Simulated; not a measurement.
Computed with DFT PBE, scalar-relativistic, plane waves, PAW. Settings: cutoff 420 eV, Γ-centred meshes spaced at most about 0.3 Å⁻¹, and about 0.25 Å⁻¹ or finer for metals (2π included), Gaussian smearing. No spin polarisation.

Temperature and zero-point effects are left out.

Two relaxed structures of Si4Ru:

A. Space group I4/mmm (No. 139), tetragonal, a = 3.833 Å, c = 10.693 Å. Si is surrounded by 1 Si at 2.36 Å, 2 Ru at 2.43 Å, 4 Si at 2.71 Å and 1 Si at 2.98 Å; Ru has 8 Si at 2.43 Å.

B. Space group P4/mmm (No. 123), tetragonal, a = 3.906 Å, c = 5.221 Å. Around Si lie 1 Si at 2.33 Å, 2 Ru at 2.43 Å and 5 Si at 2.76–2.89 Å; Ru has 8 Si at 2.43 Å.

**Question.** Which is lower in energy, and by how much?

**Answer.** A is lower, by 27 meV/atom. A has space group I4/mmm (No. 139), 15.7 Å³/atom and no gap on its mesh; B has space group P4/mmm (No. 123), 15.9 Å³/atom and no gap. A and B both hold Si–Si pairs. Both come from invented guesses. The lowest form computed isn't among them: it has space group P4/mmm (No. 123), 15.6 Å³/atom and lies 67 meV/atom below the best shown.

The k mesh leaves some 4 meV/atom of noise in the energy of each metallic cell. Cells relaxed within their symmetry can be saddle points. Some types were kept out of the candidates beforehand, so the set may lack a known form.

The gap between A and B is well outside the mesh noise, so the ordering is secure, but neither is the ground state: a denser form lies 67 meV/atom below A. The first shells hardly separate the two, with Ru having 8 Si at 2.43 Å in both and the Si–Si pairs close to a normal single bond. The remaining Si–Si contacts are much longer and at most weakly bonding.

The cells and distances suggest that A and B are stacking variants of the same Ru–Si slab, joined through the Si pairs. Ru would sit directly above Ru in B but be shifted sideways in alternate slabs in A. The two ends of each pair then bind Ru in perpendicular planes in A and in the same plane in B. A's advantage therefore probably comes from this more even spread of Ru and the relaxation it allows, not from stronger nearest-neighbour Ru–Si bonds. The comparison doesn't show whether any Si4Ru form would survive decomposition into Ru2Si3 and silicon.
